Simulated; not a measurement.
TlCl, DFT, PBE, all-electron PAW with datasets made for the crystal, scalar-relativistic, run on 1 thread of Arm Neoverse V1 on a shared host.

The structure comes from a relaxation in the same program, started in the rocksalt type. Whether it is a known phase or the ground state wasn't checked. The listed cell was then made from it by scaling, straining or moving an atom.

Command: `dft run input.yaml --threads 1 --pin off --max-ram 2048MiB --backend cpu --events-out ev --progress --plain --runs-dir out`

```yaml
crystal:
  lattice:
    - [0.0, 3.3190505565, 3.3190505565]
    - [3.3190505565, 0.0, 3.3190505565]
    - [3.3190505565, 3.3190505565, 0.0]
  atoms:
    - { symbol: Tl, position: [0.0, 0.0, 0.0] }
    - { symbol: Cl, position: [0.5, 0.5, 0.5] }
kpoints:
  mp_grid: { grid: [12, 12, 12] }
scf:
  occupations: { method: fermi_dirac, width: 0.05 }
hamiltonian:
  xc: pbe
  pseudopotentials: { kind: all_electron, datasets: crystal }
output:
  forces: true
  stress: true
  eigenvalues: true
  efg: { contact_densities: true }
```

(1) How large is the problem that the program sets up?

(2) About how long does it take?

(3) And the same cell and mesh by all-electron LAPW, asked for forces, stress, eigenvalues, on the same hardware?

(4) And the same cell and mesh by PAW with the default files, asked for forces, stress, eigenvalues, efg, write_density, write_potential, elf, on the same hardware?

## Answers

(1) 72 irreducible k-points, 609 plane waves at Γ, 14 bands.

(2) 7.9 s of wall time for 7 SCF iterations. Times on shared machines scatter by tens of per cent.

(3) 16 s.

(4) 7.5 s.
